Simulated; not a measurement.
Theory: DFT PBE, scalar-relativistic, plane waves, PAW. All cells share a 420 eV cutoff and Γ-centred k meshes spaced at most about 0.3 Å⁻¹ (about 0.25 or finer for metals, 2π included). No spin polarisation.

Formation energies are uncorrected and refer to the elements' standard structures at the same level.

Temperature and zero-point effects are left out. Larger cells and other orderings weren't all tried, so the list isn't exhaustive. Weakly bound directions are ill-defined at this level, which has no dispersion term. Spin–orbit coupling, which can matter for Re, is left out. The reference form of S is held partly by dispersion forces, which this level lacks.

A search for ReS3 gave 5 distinct relaxed structures. Coordination counts S atoms around Re (those within 1.25 times the shortest such distance or 1.15 times the sum of covalent radii; a plus sign parts nearer from farther groups). Cells relaxed within their symmetry can be saddle points.

Task: Which structure of ReS3 came out lowest?

Result: The one with space group P6_3/mmc (No. 194), reached from: Dy3Lu type (P6_3/mmc). It has a = 9.848 Å, c = 2.860 Å, 30.0 Å³/atom, no gap on the mesh. Re is surrounded by 6 S at 2.35 Å and 2 Re at 2.86 Å; S is surrounded by 2 Re at 2.35 Å. Its energy over the elements is −0.11 eV/atom. A negative formation energy is needed for stability but isn't enough: competing phases decide. An observed structure of this formula, if there is one, may be missing.

```xyz
8
Lattice="9.8477 0.0000 0.0000 -4.9238 8.5284 0.0000 0.0000 0.0000 2.8600" Properties=species:S:1:pos:R:3 pbc="T T T"
Re    0.0000    5.6856    2.1450
Re    4.9238    2.8428    0.7150
S     0.0000    3.8252    0.7150
S    -1.6112    6.6158    0.7150
S     1.6112    6.6158    0.7150
S     4.9238    4.7032    2.1450
S     6.5350    1.9126    2.1450
S     3.3127    1.9126    2.1450
```

Task: How much higher is the P4/mmm structure with 19.2 Å³/atom and coordination Re 8 (reached from: Al3Cu type (P4/mmm))?

Result: 0.35 eV/atom. It has no gap on its mesh.

Task: How much higher is the I4/mmm structure with 14.1 Å³/atom and coordination Re 8+4 (reached from: LiNi3 type (I4/mmm))?

Result: 0.90 eV/atom. It has no gap on its mesh.

Some types were kept out of the candidates beforehand, so the set may lack a known form.
